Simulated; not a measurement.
# ZrH2: what a guessed cell relaxes into, part 2 of 3

Where does this trial cell of ZrH2 go when cell and atoms are let free?

DFT PBE, scalar-relativistic, plane waves, PAW.

### 3 Coarse relaxation

File input.yaml:

```yaml
crystal:
  lattice:
    - [3.506, 0.0, 0.0]
    - [0.0, 4.455, 0.0]
    - [0.0, 0.0, 14.0]
  atoms:
    - { symbol: Zr, position: [0.0, 0.0, 0.5] }
    - { symbol: H, position: [0.5, 0.25, 0.5] }
    - { symbol: H, position: [0.5, 0.75, 0.5] }
  periodic: [true, true, false]
basis:
  ecutwfc: 420
kpoints:
  mp_grid: { grid: [6, 4, 1] }
hamiltonian:
  xc: pbe
scf:
  occupations: { method: gaussian, width: 0.1 }
  lower_state_search: "off"
output:
  forces: true
  stress: true
  eigenvalues: true
relax:
  adjacent_minimum: "off"
  f_tol: 0.04
  max_steps: 70
  cell: { stress_2d_tol: 0.16 }
```

Started as:

```
> dft run input.yaml --threads 1 --pin off --max-ram 2048MiB --backend cpu --events-out ev --progress --plain --runs-dir out
```

Log:

```text
Warning: crystal.periodic: the lattice vector that does not repeat stood 0.000° off the slab's normal, 14.000 Å along it as the deck builds it. The run solves the slab on a vector along the normal, 23.800 Å long, with every atom where it was (on the deck's vector they left 14.00 Å outside them, and the widest stretch free of ions among them is 0.00 Å). A fractional position that the run reports is one of the run's cell, which starts as this one, and not of the deck's: it goes into a deck with that cell's vectors. The slab on that cell runs as it stands in a deck that lists each atom with its symbol and moment, types crystal.periodic and leaves out crystal.checkpoint, crystal.saddle_side, crystal.structure_sha256, crystal.space_group, crystal.setting, crystal.reduce_to_primitive, crystal.supercell, crystal.defects and each atom's wyckoff. Where those keys changed the vectors of the plane, lay the indices of each lattice_plane and lattice_line anew on these rows. Along the normal they count this vector already. An outside_sphere can name other atoms there (type this run's as sites). In the order of the run's atom list the slab is: crystal.lattice: [[3.506, 0.0, 0.0], [0.0, 4.455, 0.0], [0.0, 0.0, 23.8]]; position: [0.0, 0.0, 0.2941176470588235]; position: [0.49999999999999994, 0.24999999999999994, 0.2941176470588235]; position: [0.49999999999999994, 0.7499999999999999, 0.2941176470588235];
Warning: RAYON_NUM_THREADS=1 ignored (pool sized by the plan → 1); use --threads N
crystal.periodic: the lattice vector that does not repeat stood 0.000° off the slab's normal, 14.000 Å along it as the deck builds it. The run solves the slab on a vector along the normal, 23.800 Å long, with every atom where it was (on the deck's vector they left 14.00 Å outside them, and the widest stretch free of ions among them is 0.00 Å). A fractional position that the run reports is one of the run's cell, which starts as this one, and not of the deck's: it goes into a deck with that cell's vectors. The slab on that cell runs as it stands in a deck that lists each atom with its symbol and moment, types crystal.periodic and leaves out crystal.checkpoint, crystal.saddle_side, crystal.structure_sha256, crystal.space_group, crystal.setting, crystal.reduce_to_primitive, crystal.supercell, crystal.defects and each atom's wyckoff. Where those keys changed the vectors of the plane, lay the indices of each lattice_plane and lattice_line anew on these rows. Along the normal they count this vector already. An outside_sphere can name other atoms there (type this run's as sites). In the order of the run's atom list the slab is: crystal.lattice: [[3.506, 0.0, 0.0], [0.0, 4.455, 0.0], [0.0, 0.0, 23.8]]; position: [0.0, 0.0, 0.2941176470588235]; position: [0.49999999999999994, 0.24999999999999994, 0.2941176470588235]; position: [0.49999999999999994, 0.7499999999999999, 0.2941176470588235];
Engine: dft, x86_64-unknown-linux-gnu
Pseudopotentials: kind: paw
Pseudopotential: Zr, paw, valence charge 12, recommended cutoff 420 eV (normal), Zr.paw
Pseudopotential: H, paw, valence charge 1, recommended cutoff 420 eV (normal), H.paw
Functional definition: PBE
  parameter kappa = 0.804
  parameter beta = 0.06672455060314922
  exchange = pbe_x(kappa = kappa, mu = beta*pi^2/3)
  correlation = pbe_c(beta = beta)
Crystal: 3 atoms, lattice volume = 371.738 Å³
Basis set: ecut = 420 eV, 7243 PW (Γ), exchange–correlation on 48×60×320 points (8 copies of the dense FFT grid, shifted against one another)
Bands: 11, of which v1, the nominal top of the filled ones, is band 7 counted from 1 (6 counted from 0)
Symmetry: 8 space group operations
Space group: Pmmm (ITA 47), of the structure as read, at distance tolerance 7.2e-5 Å
k-points: 12 of 24
Non-local potential: Zr, projectors of the file, l = 0: 3, l = 1: 2, l = 2: 2, l = 3: 2
Non-local potential: H, projectors of the file, l = 0: 2, l = 1: 1
PAW form: soft (Blöchl's): semilocal exchange-correlation on the pseudo side does not see the compensation charge
PAW one-centre angular grid: Zr, 590 points (default); XC on 64 Gauss nodes
PAW one-centre angular grid: H, 110 points (default); XC on 64 Gauss nodes
Initial density: superposition of atomic densities (neutral atoms: chi_scale 0, normalization atom), corrected by the library's trained network
Initial wavefunctions: pseudopotential atomic-orbital guess
Functional: x = pbe(κ = 0.804, μ = 0.2195149727645171), c = pbe(β = 0.06672455060314922)
SCF iter   1: F=—  HF=-4212.709745 eV  |F-HF|=—  |Δ(HF+E_count)|=         —  Δρ=6.41e-3  dr2=1.88e-1  ethr=1.77e-3  ⟨swp⟩=7.8  Hψ=974  notcnv=0
preconditioner: auto → LDOS  [metal: Δε(μ)=0.021 eV  Ē_g=3.774 eV  σ=0.100 eV  W_gap=0.12  n_scr=20 (ndim 8)  ℏωp=4.7 eV  f_vac=0.741  D(μ)=6.38/eV (n_scr^D=30)  β→1.0]
SCF iter   2: F=—  HF=-4212.689268 eV  |F-HF|=—  |Δ(HF+E_count)|=   2.05e-2  Δρ=4.73e-3  dr2=6.61e-2  ethr=1.35e-3  ⟨swp⟩=2.3  Hψ=352  notcnv=0
SCF iter   3: F=—  HF=-4212.679869 eV  |F-HF|=—  |Δ(HF+E_count)|=   9.40e-3  Δρ=9.70e-4  dr2=9.17e-3  ethr=4.72e-4  ⟨swp⟩=3.1  Hψ=266  notcnv=0
SCF iter   4: F=—  HF=-4212.680088 eV  |F-HF|=—  |Δ(HF+E_count)|=   2.19e-4  Δρ=5.00e-4  dr2=1.31e-3  ethr=6.55e-5  ⟨swp⟩=2.6  Hψ=194  notcnv=0
SCF iter   5: F=—  HF=-4212.680340 eV  |F-HF|=—  |Δ(HF+E_count)|=   2.53e-4  Δρ=1.69e-4  dr2=3.01e-4  ethr=9.37e-6  ⟨swp⟩=2.3  Hψ=182  notcnv=0
SCF iter   6: F=—  HF=-4212.680401 eV  |F-HF|=—  |Δ(HF+E_count)|=   6.09e-5  Δρ=1.19e-4  dr2=6.36e-5  ethr=2.15e-6  ⟨swp⟩=2.2  Hψ=193  notcnv=0
SCF iter   7: F=—  HF=-4212.680458 eV  |F-HF|=—  |Δ(HF+E_count)|=   5.69e-5  Δρ=5.41e-5  dr2=2.04e-5  ethr=4.55e-7  ⟨swp⟩=3.2  Hψ=262  notcnv=0
SCF iter   8: F=—  HF=-4212.680463 eV  |F-HF|=—  |Δ(HF+E_count)|=   5.00e-6  Δρ=1.57e-5  dr2=1.78e-6  ethr=1.45e-7  ⟨swp⟩=2.0  Hψ=181  notcnv=0
SCF iter   9: F=-4212.680464 eV  HF=-4212.680464 eV  |F-HF|=7.08e-8  |Δ(HF+E_count)|=   1.11e-6  Δρ=3.41e-6  dr2=6.99e-8  ethr=7.14e-10  ⟨swp⟩=7.1  Hψ=862  notcnv=0
SCF 1 converged in 9 iterations: F = -4212.680464 eV  dr2 = 6.99e-8
relax step   1: F+E_penalty+E_count = -4212.68046445 eV  Δ(F+E_penalty+E_count) = +0.000e0 eV  max|allowed force component| = 2.697e-1 eV/Å  Δτ_max = 0.0000 Å  P = -3.805 N/m  Ω = 371.738 Å³  fix = [c, alpha, beta]  reactions: c -0.000 N/m  (9 SCF iters, dr2 threshold 1.00e-7 eV, accepted)
Crystal: 3 atoms, lattice volume = 351.163 Å³
Basis set: ecut = 420 eV, 6927 PW (Γ), exchange–correlation on 48×60×320 points (8 copies of the dense FFT grid, shifted against one another)
Initial density: handed on by an earlier stage of this run
Initial wavefunctions: those handed on with the density
iter 1 solved again at ethr=1.20e-3 eV; its pass at ethr=3.10e-3 eV (dr2=1.68e-1 eV) is discarded
SCF iter   1: F=—  HF=-4212.959037 eV  |F-HF|=—  |Δ(HF+E_count)|=         —  Δρ=5.90e-3  dr2=1.73e-1  ethr=1.20e-3  ⟨swp⟩=1.5  Hψ=1028  notcnv=0
preconditioner: auto → LDOS  [metal: Δε(μ)=0.094 eV  Ē_g=4.310 eV  σ=0.100 eV  W_gap=0.43  n_scr=22 (ndim 8)  ℏωp=4.9 eV  f_vac=0.764  D(μ)=4.54/eV (n_scr^D=20)  β→1.0]
SCF iter   2: F=—  HF=-4212.891786 eV  |F-HF|=—  |Δ(HF+E_count)|=   6.73e-2  Δρ=3.22e-3  dr2=2.09e-2  ethr=1.20e-3  ⟨swp⟩=3.8  Hψ=304  notcnv=0
SCF iter   3: F=—  HF=-4212.893898 eV  |F-HF|=—  |Δ(HF+E_count)|=   2.11e-3  Δρ=9.05e-4  dr2=3.76e-3  ethr=1.50e-4  ⟨swp⟩=2.7  Hψ=316  notcnv=0
SCF iter   4: F=—  HF=-4212.893908 eV  |F-HF|=—  |Δ(HF+E_count)|=   1.06e-5  Δρ=2.35e-4  dr2=4.64e-4  ethr=2.69e-5  ⟨swp⟩=2.6  Hψ=191  notcnv=0
SCF iter   5: F=—  HF=-4212.893965 eV  |F-HF|=—  |Δ(HF+E_count)|=   5.68e-5  Δρ=1.07e-4  dr2=6.00e-5  ethr=3.31e-6  ⟨swp⟩=2.2  Hψ=178  notcnv=0
SCF iter   6: F=—  HF=-4212.893987 eV  |F-HF|=—  |Δ(HF+E_count)|=   2.18e-5  Δρ=2.85e-5  dr2=7.43e-6  ethr=4.29e-7  ⟨swp⟩=2.8  Hψ=220  notcnv=0
SCF iter   7: F=—  HF=-4212.893992 eV  |F-HF|=—  |Δ(HF+E_count)|=   4.93e-6  Δρ=1.48e-5  dr2=1.30e-6  ethr=5.31e-8  ⟨swp⟩=2.7  Hψ=195  notcnv=0
SCF iter   8: F=-4212.893993 eV  HF=-4212.893993 eV  |F-HF|=3.96e-8  |Δ(HF+E_count)|=   8.03e-7  Δρ=5.68e-6  dr2=2.33e-7  ethr=2.14e-9  ⟨swp⟩=8.6  Hψ=734  notcnv=0
SCF 2 converged in 8 iterations: F = -4212.893993 eV  dr2 = 2.33e-7
relax step   2: F+E_penalty+E_count = -4212.89399273 eV  Δ(F+E_penalty+E_count) = -2.135e-1 eV  max|allowed force component| = 4.416e-1 eV/Å  Δτ_max = 0.0816 Å  P = -1.049 N/m  Ω = 351.163 Å³  energy of the carried Pulay correction = +1.356e-3 eV  fix = [c, alpha, beta]  reactions: c -0.000 N/m  (8 SCF iters, dr2 threshold 3.00e-7 eV, accepted)
Crystal: 3 atoms, lattice volume = 331.092 Å³
Basis set: ecut = 420 eV, 6487 PW (Γ), exchange–correlation on 48×60×320 points (8 copies of the dense FFT grid, shifted against one another)
iter 1 solved again at ethr=7.44e-4 eV; its pass at ethr=3.10e-3 eV (dr2=1.04e-1 eV) is discarded
SCF iter   1: F=—  HF=-4213.095746 eV  |F-HF|=—  |Δ(HF+E_count)|=         —  Δρ=6.45e-3  dr2=1.08e-1  ethr=7.44e-4  ⟨swp⟩=1.9  Hψ=1118  notcnv=0
preconditioner: auto → LDOS  [metal: Δε(μ)=0.048 eV  Ē_g=4.246 eV  σ=0.100 eV  W_gap=0.26  n_scr=22 (ndim 8)  ℏωp=5.0 eV  f_vac=0.764  D(μ)=4.62/eV (n_scr^D=22)  β→1.0]
SCF iter   2: F=—  HF=-4213.074329 eV  |F-HF|=—  |Δ(HF+E_count)|=   2.14e-2  Δρ=2.55e-3  dr2=2.02e-2  ethr=7.44e-4  ⟨swp⟩=2.8  Hψ=244  notcnv=0
SCF iter   3: F=—  HF=-4213.072779 eV  |F-HF|=—  |Δ(HF+E_count)|=   1.55e-3  Δρ=5.20e-4  dr2=1.00e-3  ethr=1.44e-4  ⟨swp⟩=2.2  Hψ=298  notcnv=0
SCF iter   4: F=—  HF=-4213.073248 eV  |F-HF|=—  |Δ(HF+E_count)|=   4.69e-4  Δρ=1.43e-4  dr2=1.03e-4  ethr=7.16e-6  ⟨swp⟩=2.8  Hψ=216  notcnv=0
SCF iter   5: F=—  HF=-4213.073370 eV  |F-HF|=—  |Δ(HF+E_count)|=   1.22e-4  Δρ=3.33e-5  dr2=5.12e-6  ethr=7.34e-7  ⟨swp⟩=2.3  Hψ=188  notcnv=0
SCF iter   6: F=—  HF=-4213.073378 eV  |F-HF|=—  |Δ(HF+E_count)|=   8.16e-6  Δρ=8.78e-6  dr2=3.79e-7  ethr=3.66e-8  ⟨swp⟩=2.9  Hψ=227  notcnv=0
SCF iter   7: F=-4213.073379 eV  HF=-4213.073379 eV  |F-HF|=4.91e-8  |Δ(HF+E_count)|=   6.27e-7  Δρ=3.01e-6  dr2=4.87e-8  ethr=2.14e-9  ⟨swp⟩=9.0  Hψ=745  notcnv=0
SCF 3 converged in 7 iterations: F = -4213.073379 eV  dr2 = 4.87e-8
relax step   3: F+E_penalty+E_count = -4213.07337885 eV  Δ(F+E_penalty+E_count) = -1.794e-1 eV  max|allowed force component| = 5.114e-2 eV/Å  Δτ_max = 0.1662 Å  P = -0.498 N/m  Ω = 331.092 Å³  energy of the carried Pulay correction = +2.755e-3 eV  fix = [c, alpha, beta]  reactions: c -0.000 N/m  (7 SCF iters, dr2 threshold 3.00e-7 eV, accepted)
[... from here on, the SCF cycles and remarks between the steps are left out ...]
relax step   4: F+E_penalty+E_count = -4213.12440741 eV  Δ(F+E_penalty+E_count) = -5.103e-2 eV  max|allowed force component| = 3.646e-2 eV/Å  Δτ_max = 0.0809 Å  P = +1.025 N/m  Ω = 318.587 Å³  energy of the carried Pulay correction = +3.668e-3 eV  fix = [c, alpha, beta]  reactions: c +0.000 N/m  (8 SCF iters, dr2 threshold 3.00e-7 eV, accepted)
relax step   5: F+E_penalty+E_count = -4213.20988877 eV  Δ(F+E_penalty+E_count) = -8.548e-2 eV  max|allowed force component| = 1.238e-1 eV/Å  Δτ_max = 0.0307 Å  P = +1.215 N/m  Ω = 322.797 Å³  energy of the carried Pulay correction = +3.357e-3 eV  fix = [c, alpha, beta]  reactions: c +0.000 N/m  (8 SCF iters, dr2 threshold 3.00e-7 eV, accepted)
relax step   6: F+E_penalty+E_count = -4213.29251629 eV  Δ(F+E_penalty+E_count) = -8.263e-2 eV  max|allowed force component| = 5.695e-3 eV/Å  Δτ_max = 0.0310 Å  P = +1.135 N/m  Ω = 332.654 Å³  energy of the carried Pulay correction = +2.643e-3 eV  fix = [c, alpha, beta]  reactions: c +0.000 N/m  (6 SCF iters, dr2 threshold 3.00e-7 eV, accepted)
relax step   7: F+E_penalty+E_count = -4213.34390030 eV  Δ(F+E_penalty+E_count) = -5.138e-2 eV  max|allowed force component| = 1.399e-1 eV/Å  Δτ_max = 0.0082 Å  P = +0.428 N/m  Ω = 344.423 Å³  energy of the carried Pulay correction = +1.817e-3 eV  fix = [c, alpha, beta]  reactions: c +0.000 N/m  (6 SCF iters, dr2 threshold 3.00e-7 eV, accepted)
relax step   8: F+E_penalty+E_count = -4213.37701488 eV  Δ(F+E_penalty+E_count) = -3.311e-2 eV  max|allowed force component| = 1.045e-1 eV/Å  Δτ_max = 0.0816 Å  P = +0.479 N/m  Ω = 361.457 Å³  energy of the carried Pulay correction = +6.679e-4 eV  fix = [c, alpha, beta]  reactions: c +0.000 N/m  (6 SCF iters, dr2 threshold 3.00e-7 eV, accepted)
relax step   9: F+E_penalty+E_count = -4213.38751329 eV  Δ(F+E_penalty+E_count) = -1.050e-2 eV  max|allowed force component| = 2.241e-2 eV/Å  Δτ_max = 0.0038 Å  P = +0.350 N/m  Ω = 368.813 Å³  energy of the carried Pulay correction = +1.881e-4 eV  fix = [c, alpha, beta]  reactions: c +0.000 N/m  (7 SCF iters, dr2 threshold 3.00e-7 eV, accepted)
relax step  10: F+E_penalty+E_count = -4213.35216575 eV  Δ(F+E_penalty+E_count) = +3.535e-2 eV  max|allowed force component| = 2.575e-1 eV/Å  Δτ_max = 0.0509 Å  P = -1.459 N/m  Ω = 400.739 Å³  energy of the carried Pulay correction = -1.788e-3 eV  fix = [c, alpha, beta]  (7 SCF iters, dr2 threshold 3.00e-7 eV, rejected (line search))
relax step  11: F+E_penalty+E_count = -4213.39200167 eV  Δ(F+E_penalty+E_count) = -4.488e-3 eV  max|allowed force component| = 7.189e-3 eV/Å  Δτ_max = 0.0230 Å  P = +0.104 N/m  Ω = 375.867 Å³  energy of the carried Pulay correction = -2.631e-4 eV  fix = [c, alpha, beta]  reactions: c +0.000 N/m  (11 SCF iters, accepted)
relax step  12: F+E_penalty+E_count = -4213.41247828 eV  Δ(F+E_penalty+E_count) = -2.048e-2 eV  max|allowed force component| = 6.338e-3 eV/Å  Δτ_max = 0.0000 Å  P = +0.241 N/m  Ω = 375.867 Å³  fix = [c, alpha, beta]  reactions: c +0.000 N/m  stress off target by 3.77e-1 N/m on what of the cell is left free  SCF on the basis re-selected at this cell (its energy is not comparable with the rows above)  (7 SCF iters)
relax step  13: F+E_penalty+E_count = -4213.41789791 eV  Δ(F+E_penalty+E_count) = -5.420e-3 eV  max|allowed force component| = 3.244e-3 eV/Å  Δτ_max = 0.0201 Å  P = +0.127 N/m  Ω = 383.574 Å³  energy of the carried Pulay correction = -5.681e-4 eV  fix = [c, alpha, beta]  reactions: c +0.000 N/m  (6 SCF iters, dr2 threshold 3.00e-7 eV, accepted)
relax step  14: F+E_penalty+E_count = -4213.42285512 eV  Δ(F+E_penalty+E_count) = -4.957e-3 eV  max|allowed force component| = 5.091e-3 eV/Å  Δτ_max = 0.0299 Å  P = +0.095 N/m  Ω = 394.190 Å³  energy of the carried Pulay correction = -1.447e-3 eV  fix = [c, alpha, beta]  reactions: c +0.000 N/m  (7 SCF iters, dr2 threshold 1.57e-7 eV, accepted)
relax step  15: F+E_penalty+E_count = -4213.42559990 eV  Δ(F+E_penalty+E_count) = -2.745e-3 eV  max|allowed force component| = 9.771e-3 eV/Å  Δτ_max = 0.0374 Å  P = +0.067 N/m  Ω = 408.294 Å³  energy of the carried Pulay correction = -2.798e-3 eV  fix = [c, alpha, beta]  reactions: c +0.000 N/m  (8 SCF iters, dr2 threshold 7.18e-8 eV, accepted)
relax step  16: F+E_penalty+E_count = -4213.42565963 eV  Δ(F+E_penalty+E_count) = -5.973e-5 eV  max|allowed force component| = 4.773e-3 eV/Å  Δτ_max = 0.0257 Å  P = +0.031 N/m  Ω = 418.844 Å³  energy of the carried Pulay correction = -3.956e-3 eV  fix = [c, alpha, beta]  reactions: c +0.000 N/m  (12 SCF iters, accepted)
Basis set: ecut = 420 eV, 8243 PW (Γ), exchange–correlation on 40×90×320 points (8 copies of the dense FFT grid, shifted against one another)
iter 1 solved again at ethr=4.28e-7 eV; its pass at ethr=3.10e-3 eV (dr2=6.00e-5 eV) is discarded
SCF iter   1: F=—  HF=-4213.427928 eV  |F-HF|=—  |Δ(HF+E_count)|=         —  Δρ=1.87e-4  dr2=1.24e-5  ethr=4.28e-7  ⟨swp⟩=4.1  Hψ=1426  notcnv=0
preconditioner: auto → LDOS  [metal: Δε(μ)=0.064 eV  Ē_g=4.453 eV  σ=0.100 eV  W_gap=0.33  n_scr=28 (ndim 8)  ℏωp=4.4 eV  f_vac=0.795  D(μ)=3.39/eV (n_scr^D=18)  β→1.0]
SCF iter   2: F=—  HF=-4213.431152 eV  |F-HF|=—  |Δ(HF+E_count)|=   3.22e-3  Δρ=1.39e-5  dr2=6.94e-7  ethr=8.82e-8  ⟨swp⟩=2.8  Hψ=230  notcnv=0
SCF iter   3: F=—  HF=-4213.431123 eV  |F-HF|=—  |Δ(HF+E_count)|=   2.91e-5  Δρ=4.20e-6  dr2=4.05e-8  ethr=4.96e-9  ⟨swp⟩=3.0  Hψ=239  notcnv=0
SCF iter   4: F=—  HF=-4213.431123 eV  |F-HF|=—  |Δ(HF+E_count)|=   4.68e-7  Δρ=2.53e-6  dr2=2.78e-8  ethr=2.89e-10  ⟨swp⟩=2.2  Hψ=230  notcnv=0
SCF iter   5: F=—  HF=-4213.431123 eV  |F-HF|=—  |Δ(HF+E_count)|=   2.33e-8  Δρ=1.09e-6  dr2=1.86e-9  ethr=1.99e-10  ⟨swp⟩=1.8  Hψ=182  notcnv=0
SCF iter   6: F=—  HF=-4213.431123 eV  |F-HF|=—  |Δ(HF+E_count)|=   2.07e-8  Δρ=6.71e-7  dr2=9.67e-10  ethr=2.19e-12  ⟨swp⟩=9.4  Hψ=666  notcnv=0
SCF iter   7: F=-4213.431123 eV  HF=-4213.431123 eV  |F-HF|=8.13e-9  |Δ(HF+E_count)|=   5.01e-9  Δρ=2.69e-7  dr2=1.06e-10  ethr=2.19e-12  ⟨swp⟩=3.6  Hψ=565  notcnv=0
SCF 17 converged in 7 iterations: F = -4213.431123 eV  dr2 = 1.06e-10
relax step  17: F+E_penalty+E_count = -4213.43112338 eV  Δ(F+E_penalty+E_count) = -5.464e-3 eV  max|allowed force component| = 6.861e-4 eV/Å  Δτ_max = 0.0000 Å  P = +0.035 N/m  Ω = 418.844 Å³  fix = [c, alpha, beta]  reactions: c +0.000 N/m  stress off target by 5.91e-2 N/m on what of the cell is left free  SCF on the basis re-selected at this cell (its energy is not comparable with the rows above)  (7 SCF iters)
basis re-selected at this cell: Δ(F+E_penalty+E_count) = -5.464e-3 eV, ΔP = +0.004 N/m vs the last step (what re-selecting the basis moved, of the pressure what is left beyond the Pulay correction that the steps carried, after the strain that the cell walked since its last selection, with what the two solves' SCF thresholds leave and, on support functions, any second-order correction that the steps lacked; it is no measure of the basis error at this ecutwfc). The dense FFT grid was sized anew with the basis: this SCF ran on 20×45×160 points, the steps before it on 20×40×160, so part of this shift can come from that change (see relax.cell in the input reference). This SCF's stress stands 5.91e-2 N/m from its target on what of the cell is left free (relax.cell.stress_2d_tol is 1.60e-1 N/m) and its largest allowed force component is 6.86e-4 eV/Å (relax.f_tol is 4.00e-2 eV/Å): within both
SCF converged after 7 iterations
Free energy (F): -4213.431123 eV
Harris-Foulkes:  -4213.431123 eV  (|F-HF|=8.13e-9)
Internal energy: -4213.414185 eV  (E = F + TS)
E sigma→0 (E₀):  -4213.422654 eV
Entropy (-TS):   -0.016938 eV (-5.646 meV/atom)
Fermi energy:    -3.548591 eV
--- Per-component energies (eV) ---
  E_band       = -328.271609
  E_kinetic    = 358.945864
  E_local      = -6653.994668  (includes V_loc(G=0)·N_el)
  E_nonlocal   = 83.537326
  E_hartree    = 3088.250989
  E_xc         = -177.730987
  E_vxc        = -211.433360  (∫ρ·V_xc dr)
  E_paw        = -2955.214686  (= ΣΔE_a)
  E_vpaw       = -81.826329  (= ΣTr[D̂ρ^β])
  E_aug_tail   = -0.002398  (compensation charges beyond the density's cutoff)
  E_ewald      = 2042.794373
  E_smearing   = -0.016938  (= −TS)
  E_closure    = 0.000000  (closes the sum)
  Σ components = -4213.431123   (vs F -4213.431123, Δ=0.00e0)
--- Forces (eV/Å), atoms counted from 1 ---
  atom   1  Zr     0.00000000     0.00000000     0.00000000
  atom   2  H      0.00000000     0.00068611     0.00000000
  atom   3  H      0.00000000    -0.00068611     0.00000000
  max |Σ_I F_I| component: 1.08e-19 eV/Å
--- 2D stress c σ (N/m, compression-positive) ---
        0.010644       0.000000      -0.000000
        0.000000       0.059081       0.000000
       -0.000000       0.000000       0.000000
  P = ½ c Tr σ = 0.0349 N/m
--- Band table (eV; the first three rows and the last of 12) ---
  k-point 0: bands = ["-52.9709", "-31.2148", "-31.0967", "-29.9175", "-8.9071", "-5.9869", "-4.5746", "-3.7940", "-3.1400", "-2.3363", "-0.1902"]
  k-point 1: bands = ["-52.9709", "-31.2148", "-31.0967", "-29.9175", "-8.8240", "-6.2443", "-4.4516", "-3.7758", "-3.2089", "-2.1832", "0.0033"]
  k-point 2: bands = ["-52.9709", "-31.2148", "-31.0968", "-29.9175", "-8.7298", "-6.4821", "-4.3588", "-3.7569", "-3.2647", "-2.0279", "0.1549"]
  k-point 11: bands = ["-52.7768", "-31.4307", "-31.0354", "-30.8705", "-8.2080", "-5.1022", "-4.6495", "-2.0377", "-1.7139", "-1.4769", "2.0758"]
--- Relaxed structure (15 steps of the walk, 14 accepted, 2 SCFs on fresh bases) ---
  F+E_penalty+E_count = -4213.43112338 eV   max|allowed force component| = 6.861e-4 eV/Å   (the final SCF, on the basis selected at the relaxed cell)
  cell:  # Å, volume = 418.8444 Å³
    - [2.811941008717963, -6.420965219682591e-33, 2.9883258611999014e-112]
    - [-8.15898461314488e-33, 6.258489851593135, -2.69001539116871e-95]
    - [2.028584013022181e-111, -1.437090152857807e-94, 23.8]
  atoms:
    - { symbol: Zr, position: [7.966442466096606e-34, -2.5959199041928017e-19, 0.29411764705882354] }
    - { symbol: H, position: [0.49999999999999994, 0.23550114799282895, 0.29411764705882354] }
    - { symbol: H, position: [0.49999999999999994, 0.7644988520071706, 0.29411764705882354] }
```

Wall time 88 s (1 thread of Intel Xeon Platinum 8259CL at 2.50GHz (Skylake/Cascade Lake), shared host); peak memory 0.58 GiB.

The steps of the relaxation:

```
step  energy from step 1 (eV/cell)  largest force component (eV/Å)  area (Å²)
   1                        0.0000                          0.2697     15.619
   2                       -0.2135                          0.4416     14.755
   3                       -0.3929                          0.0511     13.911
   4                       -0.4439                          0.0365     13.386
   5                       -0.5294                          0.1238     13.563
   6                       -0.6121                          0.0057     13.977
   7                       -0.6634                          0.1399     14.472
   8                       -0.6966                          0.1045     15.187
   9                       -0.7070                          0.0224     15.496
  10                       -0.6717                          0.2575     16.838
  11                       -0.7115                          0.0072     15.793
  12                       -0.7320                          0.0063     15.793
  13                       -0.7374                          0.0032     16.117
  14                       -0.7424                          0.0051     16.563
  15                       -0.7451                          0.0098     17.155
  16                       -0.7452                          0.0048     17.599
  17                       -0.7507                          0.0007     17.599
```

Step 1 is the start. The plane-wave basis is chosen anew at steps 12, 17, where the geometry repeats and the energy can jump. Not accepted: step 10. The program itself set the box along c to 23.8 Å, to cut off the images.

```csv
,before,after
a (Å),3.506,2.812
b (Å),4.455,6.258
γ (°),90.0,90.0
area (Å²/atom),5.21,5.87
thickness between outermost nuclei (Å),0.00,0.00
shortest distance (Å),2.077,2.037
layer group,pmmm (No. 37),pmmm (No. 37)
```

(Continued in part 3 of 3.)
